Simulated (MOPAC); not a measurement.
Settings test, MOPAC on SiC

Simulated with MOPAC 23.2.5. This is a test of settings. The cell was built from a prototype and was relaxed with r2SCAN in plane waves (unnamed code). Not every such cell is a known phase. All runs are without spin polarisation.

Space group P6_3mc (No. 186), hexagonal; a = 3.075 Å, c = 5.048 Å in the conventional setting, 10.34 Å³ an atom. Si is surrounded by 4 C at 1.88–1.90 Å; C is surrounded by 4 Si at 1.88–1.90 Å.

The base run uses PM7 on a cluster of 128 atoms.

```
PM7 1SCF GRADIENTS AUX(PRECISION=6) THREADS=1
crystal as a cluster of 4x4x2 conventional cells

Si -0.000000 1 1.775558 1 10.094155 1
Si 1.537678 1 0.887779 1 2.521992 1
C -0.000000 1 1.775558 1 1.895102 1
C 1.537678 1 0.887779 1 4.419156 1
Si -0.000000 1 1.775558 1 5.046046 1
Si 1.537678 1 0.887779 1 7.570100 1
C -0.000000 1 1.775558 1 6.943210 1
C 1.537678 1 0.887779 1 9.467264 1
Si -1.537678 1 4.438894 1 10.094155 1
Si -0.000000 1 3.551116 1 2.521992 1
C -1.537678 1 4.438894 1 1.895102 1
C -0.000000 1 3.551116 1 4.419156 1
Si -1.537678 1 4.438894 1 5.046046 1
Si -0.000000 1 3.551116 1 7.570100 1
C -1.537678 1 4.438894 1 6.943210 1
C -0.000000 1 3.551116 1 9.467264 1
Si -3.075356 1 7.102231 1 10.094155 1
Si -1.537678 1 6.214452 1 2.521992 1
C -3.075356 1 7.102231 1 1.895102 1
C -1.537678 1 6.214452 1 4.419156 1
Si -3.075356 1 7.102231 1 5.046046 1
Si -1.537678 1 6.214452 1 7.570100 1
C -3.075356 1 7.102231 1 6.943210 1
[... 91 lines left out ...]
C 6.150712 1 7.102231 1 1.895102 1
C 7.688391 1 6.214452 1 4.419156 1
Si 6.150712 1 7.102231 1 5.046046 1
Si 7.688391 1 6.214452 1 7.570100 1
C 6.150712 1 7.102231 1 6.943210 1
C 7.688391 1 6.214452 1 9.467264 1
Si 4.613034 1 9.765568 1 10.094155 1
Si 6.150712 1 8.877789 1 2.521992 1
C 4.613034 1 9.765568 1 1.895102 1
C 6.150712 1 8.877789 1 4.419156 1
Si 4.613034 1 9.765568 1 5.046046 1
Si 6.150712 1 8.877789 1 7.570100 1
C 4.613034 1 9.765568 1 6.943210 1
C 6.150712 1 8.877789 1 9.467264 1
Tv 12.301425 1 0.000000 1 0.000000 1
Tv -6.150712 1 10.653347 1 0.000000 1
Tv 0.000000 1 0.000000 1 10.096216 1
```

Command: `mopac run.mop`. It took 26 s on 1 thread of Arm Neoverse V1, with other jobs on the host, peak memory 0.17 GiB.

It converged with a gap of 7.61 eV. MOPAC's gap is a Hartree-Fock orbital gap, usually far wider than a measured one, and its energy is the heat of formation.

Each further run moved one setting: method (Hamiltonian); CUTOFP (reach of the lattice sums in Å); ITRY (limit on SCF cycles); cluster (size of the cluster in conventional cells). Changes are from the base run, which isn't itself converged in every setting; energies of another Hamiltonian, functional, basis or charge aren't compared.

| setting | how it ended | gap change (eV) | energy change (meV/atom) | time (s) |
| --- | --- | --- | --- | --- |
| method = PM6-ORG | refused | – | – | 0.05 |
| method = PM6-D3H4 | converged | 3.87 | – | 61 |
| CUTOFP = 10 | converged | 0.00 | -0.9 | 12 |
| method = MNDO | converged | 1.71 | – | 13 |
| ITRY = 3 (poor on purpose) | not converged | – | – | 4.8 |
| cluster = 1x1x1 (poor on purpose) | refused | – | – | 0.05 |

With method = PM6-ORG nothing was computed: the Hamiltonian has no parameters for an element here. CUTOFP = 10 changes nothing that matters here. With ITRY = 3 the cycle ended unconverged. With cluster = 1x1x1 nothing was computed: the program stopped at its input check.

The end of the log, shortened, for method = PM6-ORG:

```
    T2 =    -6.1507120     10.6533470      0.0000000
    T3 =     0.0000000      0.0000000     10.0962160
          CARTESIAN COORDINATES
    NO.       ATOM           X           Y           Z
          DATA ARE NOT AVAILABLE FOR ELEMENT NO. 14
          Parameters for some elements are missing
           Empirical Formula: C64 Si64  =   128 atoms
 *     Error and normal termination messages reported in this calculation     *
 * Parameters for some elements are missing                                   *
 * JOB ENDED NORMALLY                                                         *
 TOTAL JOB TIME:             0.01 SECONDS
 == MOPAC DONE ==
```
